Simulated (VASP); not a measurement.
**MgTe (distorted zincblende), PBEsol single-point calculation: the unnamed code's output and VASP's**

```xyz
2
Lattice="-0.0041 3.3167 3.2561 3.2371 -0.0387 3.2907 3.1281 3.2421 0.0704" Properties=species:S:1:pos:R:3 pbc="T T T"
Mg    3.1577    6.4997    3.3607
Te    1.5923    1.6004    1.6088
```

The unnamed code printed

```
SCF 1 converged in 6 iterations: F = -8815.160197 eV  dr2 = 2.95e-9
  greatest PAW one-centre occupation: 1.000 electrons in one spin orbital (limit 2), on the Mg atom at site 0 (counted from 0), in its partial waves of l = 0
SCF converged after 6 iterations
Free energy (F): -8815.160197 eV
Harris-Foulkes:  -8815.160197 eV  (|F-HF|=3.03e-9)
Internal energy: -8815.160197 eV  (E = F + TS)
E sigma→0 (E₀):  -8815.160197 eV
Fermi energy:    5.291864 eV
--- Per-component energies (eV) ---
  E_band       = -670.472600
  E_kinetic    = 256.642432
  E_local      = -3326.928605  (includes V_loc(G=0)·N_el)
  E_nonlocal   = -211.021707
  E_hartree    = 1580.429366
  E_xc         = -151.869804
  E_vxc        = -141.183156  (∫ρ·V_xc dr)
  E_paw        = -4866.946372  (= ΣΔE_a)
  E_vpaw       = -408.841135  (= ΣTr[D̂ρ^β])
  E_aug_tail   = -0.000190  (compensation charges beyond the density's cutoff)
  E_ewald      = -2095.898995
  E_core_change = 0.433677  (= ΣΔE_core)
  E_smearing   = -0.000000  (= −TS)
  E_closure    = -0.000000  (closes the sum)
  Σ components = -8815.160197   (vs F -8815.160197, Δ=0.00e0)
--- Forces (eV/Å), atoms counted from 1 ---
  atom   1  Mg     0.03921572     0.26863808    -0.48397657
  atom   2  Te    -0.03921416    -0.26863834     0.48397730
  max |Σ_I F_I| component: 1.57e-6 eV/Å
--- Stress (GPa, compression-positive) ---
       -0.008840       1.969442      -1.317256
        1.969442      -0.532049      -0.307822
       -1.317256      -0.307822      -0.336722
  P = ⅓ Tr σ = -0.2925 GPa (-2.925 kbar)
--- Band table (eV; the first three rows and the last of 112) ---
  k-point 0: bands = ["-70.5986", "-37.5471", "-37.5394", "-37.5341", "-30.8981", "-30.8950", "-30.8875", "-30.8857", "-30.8806", "-6.0713", "4.0340", "4.1606", "4.1910", "6.3883", "9.3355", "9.5049", "9.9127"]
  k-point 1: bands = ["-70.5986", "-37.5471", "-37.5394", "-37.5341", "-30.8982", "-30.8949", "-30.8875", "-30.8856", "-30.8806", "-5.9299", "2.9430", "3.9017", "4.0628", "7.2487", "9.6200", "9.7558", "9.8836"]
  k-point 2: bands = ["-70.5986", "-37.5471", "-37.5394", "-37.5342", "-30.8984", "-30.8946", "-30.8875", "-30.8853", "-30.8806", "-5.6091", "1.4775", "3.6268", "3.8591", "7.2974", "9.5930", "9.8389", "10.9202"]
  k-point 111: bands = ["-70.5986", "-37.5471", "-37.5393", "-37.5342", "-30.8983", "-30.8947", "-30.8871", "-30.8857", "-30.8806", "-5.4935", "0.8628", "3.6959", "3.8206", "7.2983", "9.3676", "10.0069", "11.3268"]
```

Each program uses its own PAW datasets. VASP's cell holds 8 valence electrons and the unnamed code's 26. The unnamed code's stress includes a Pulay correction; VASP's doesn't.

What does VASP give for the same cell and level of theory?

gap between bands v and c on the k mesh 2.20 eV; least direct gap on the k mesh 2.20 eV; pressure -0.3 GPa; largest force 0.56 eV/Å.

From OUTCAR

```
k-points           NKPTS =    112   k-points in BZ     NKDIM =    112   number of bands    NBANDS=     11

   NELECT =       8.0000    total number of electrons

   dimension x,y,z NGX =    36 NGY =   36 NGZ =   36
   dimension x,y,z NGXF=    72 NGYF=   72 NGZF=   72

  energy-cutoff  :      520.00
  volume of cell :       68.00
      direct lattice vectors                 reciprocal lattice vectors
    -0.004100000  3.316700000  3.256100000    -0.156943638  0.148034905  0.156128240
     3.237100000 -0.038700000  3.290700000     0.151819836 -0.149798959  0.152778068
     3.128100000  3.242100000  0.070400000     0.162367105  0.155212798 -0.157897049

 k-points in reciprocal lattice and weights: KPOINTS created by Atomic Simulation Env
   0.00000000  0.00000000  0.00000000       0.005
   0.16666667  0.00000000  0.00000000       0.009
   0.33333333  0.00000000 -0.00000000       0.009
   0.50000000  0.00000000  0.00000000       0.005
  -0.00000000  0.16666667 -0.00000000       0.009
   0.16666667  0.16666667 -0.00000000       0.009
   0.33333333  0.16666667 -0.00000000       0.009
   0.50000000  0.16666667  0.00000000       0.009
   ...

 E-fermi :   2.2295

 k-point     1 :       0.0000    0.0000    0.0000
  band No.  band energies     occupation
      1      -8.4692      2.00000
      2       1.6264      2.00000
      3       1.7534      2.00000
      4       1.7838      2.00000
      5       3.9818      0.00000
      6       6.9074      0.00000
      7       7.0757      0.00000
      8       7.4815      0.00000
      9      10.0649      0.00000
     10      10.3090      0.00000
     11      10.5043      0.00000

 k-point     2 :       0.1667    0.0000    0.0000
  band No.  band energies     occupation
      1      -8.3435      2.00000
      2       0.5313      2.00000
      3       1.5494      2.00000
      4       1.6595      2.00000
      5       4.8854      0.00000
      6       7.0829      0.00000
      7       7.2172      0.00000
      8       7.6806      0.00000
      9       9.5695      0.00000
     10       9.7419      0.00000
     11      10.8426      0.00000

 k-point     3 :       0.3333    0.0000   -0.0000
  band No.  band energies     occupation
      1      -8.0609      2.00000
      2      -0.9033      2.00000
      3       1.3242      2.00000
      4       1.4976      2.00000
      5       5.0052      0.00000
      6       7.1435      0.00000
      7       7.5995      0.00000
      8       8.4436      0.00000
      9      10.0974      0.00000
     10      10.1813      0.00000
     11      10.6938      0.00000

 k-point     4 :       0.5000    0.0000    0.0000
  band No.  band energies     occupation
      1      -7.8993      2.00000
      2      -1.4824      2.00000
      3       1.2229      2.00000
      4       1.4278      2.00000
      5       4.8727      0.00000
      6       6.9737      0.00000
      7       7.4523      0.00000
      8       8.8962      0.00000
      9      11.1095      0.00000
     10      12.0271      0.00000
     11      12.0744      0.00000

 k-point     5 :      -0.0000    0.1667   -0.0000
  band No.  band energies     occupation
      1      -8.3532      2.00000
      2       0.5711      2.00000
      3       1.5202      2.00000
      4       1.6786      2.00000
      5       4.9103      0.00000
      6       7.0238      0.00000
      7       7.2417      0.00000
      8       7.6785      0.00000
      9       9.5921      0.00000
     10       9.9496      0.00000
     11      10.8483      0.00000

 k-point     6 :       0.1667    0.1667   -0.0000
  band No.  band energies     occupation
      1      -8.2990      2.00000
      2       0.5445      2.00000
      3       1.3212      2.00000
      4       1.3811      2.00000
      5       5.3684      0.00000
      6       6.2868      0.00000
      7       7.7501      0.00000
      8       8.1183      0.00000
      9       8.4801      0.00000
     10      10.5839      0.00000
     11      11.7616      0.00000

 k-point     7 :       0.3333    0.1667   -0.0000
  band No.  band energies     occupation
      1      -8.0585      2.00000
      2      -0.5912      2.00000
      3       1.0858      2.00000
      4       1.1421      2.00000
      5       5.6497      0.00000
      6       6.3481      0.00000
      7       7.4833      0.00000
      8       8.4230      0.00000
      9       9.7359      0.00000
     10      11.1060      0.00000
     11      11.6735      0.00000

 k-point     8 :       0.5000    0.1667    0.0000
  band No.  band energies     occupation
      1      -7.8518      2.00000
      2      -1.2986      2.00000
      3       0.7282      2.00000
      4       1.0627      2.00000
      5       5.5313      0.00000
      6       6.6967      0.00000
      7       8.1022      0.00000
      8       8.3801      0.00000
      9      10.5284      0.00000
     10      11.8849      0.00000
     11      12.4160      0.00000

 ...

  Total        0.0096497     -0.2123538     -0.1302662      0.8453689     -0.1313122     -0.5649742
  in kB        0.2273748     -5.0036712     -3.0694498     19.9193417     -3.0940961    -13.3124289
  external PRESSURE =      -2.6152487 kB  Pullay stress =       0.0000000 kB

 POSITION                                       TOTAL-FORCE (eV/Angst)
 -----------------------------------------------------------------------------------
      3.15772      6.49970      3.36071         0.039685      0.271626     -0.488993
      1.59227      1.60038      1.60884        -0.039685     -0.271626      0.488993
 -----------------------------------------------------------------------------------
    total drift:                               -0.000035      0.000116     -0.000009

  FREE ENERGIE OF THE ION-ELECTRON SYSTEM (eV)
  ---------------------------------------------------
  free  energy   TOTEN  =        -6.8391267774 eV

  energy  without entropy=       -6.8391267774  energy(sigma->0) =       -6.83912678
```
